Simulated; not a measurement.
## Slab of bcc Fe (100), 5 layers

The slab is cut from the bcc crystal, the stable phase, as relaxed on PAW files (11.35 Å³/atom), with 16 Å of vacuum and a dipole correction:

```
CELL_PARAMETERS angstrom
2.83135 0.00000 0.00000
0.00000 2.83135 0.00000
0.00000 0.00000 21.66270
ATOMIC_POSITIONS crystal
Fe 0.00000 0.00000 0.36930
Fe 0.50000 0.50000 0.43465
Fe 0.00000 0.00000 0.50000
Fe 0.50000 0.50000 0.56535
Fe 0.00000 0.00000 0.63070
```

Computed with an electronic-structure code; functional PBE, scalar-relativistic. Settings: a Γ-centred 14×14×1 k mesh, Fermi–Dirac smearing of 0.1 eV, spin-polarised from start moments Fe1 2.5, Fe2 2.5, Fe3 2.5, Fe4 2.5, Fe5 2.5 μB. Methods: LAPW: all electrons, basis error target 1 meV/atom; PAW: frozen-core files, cutoff 420 eV.

The bulk energy comes from a cell in the slab's orientation on a 14×14×14 mesh. The surface energy is (E(slab) − N·E(bulk))/2A at zero smearing, the mean of both faces; thin slabs carry quantum-size effects.

The magnetic state is the one reached from the start moments; other orders weren't searched. The cell is 1×1, so reconstructions are forbidden, and in slabs of four or five layers the relaxations can be far larger than at a real surface.

Task: As cut, the LAPW slab lies 2.568 eV above 5 atoms of bulk. What surface energy is that?

Result: Over two faces of 8.02 Å² it is 160.1 meV/Å², and times 16.02 J/m² per eV/Å² that gives γ = 2.566 J/m².

Task: What do relaxation and the other method give, and what work function comes out?

Result: 

```json
{"method": "LAPW", "γ as cut (J/m²)": "2.566", "γ relaxed (J/m²)": "2.551", "Φ as cut (eV)": "3.86", "Φ relaxed (eV)": "3.87"}
{"method": "PAW", "γ as cut (J/m²)": "2.558", "γ relaxed (J/m²)": "2.543", "Φ as cut (eV)": "3.87", "Φ relaxed (eV)": "3.87"}
```

Task: How do the spacings between the planes relax?

Result: From the bottom face up: d12 -2.1 % of 1.416 Å, d23 +2.5 % of 1.416 Å, d34 +2.5 % of 1.416 Å, d45 -2.1 % of 1.416 Å.

Task: How do the moments vary through the slab?

Result: Fe1 2.95, Fe2 2.31, Fe3 2.49, Fe4 2.31, Fe5 2.95 μB in the LAPW spheres; the bulk has Fe 2.21 μB.

Task: What changes if the images along the normal are cut off in place of the dipole correction?

Result: LAPW then gives: no gap, work function 3.87 eV; PAW: no gap, work function 3.87 eV.

Timing: 8 timed runs behind this (inputs of 2 to 5 atoms) took 3.6 s to 6.7 min of wall time each (median 93 s), on 3 threads of Arm Neoverse V2. Launch command: `dft run input.yaml --threads 3 --pin off --max-ram 9216MiB --backend cpu --events-out ev --progress --plain --runs-dir out`. The hosts were shared with other jobs. The program was a development build.
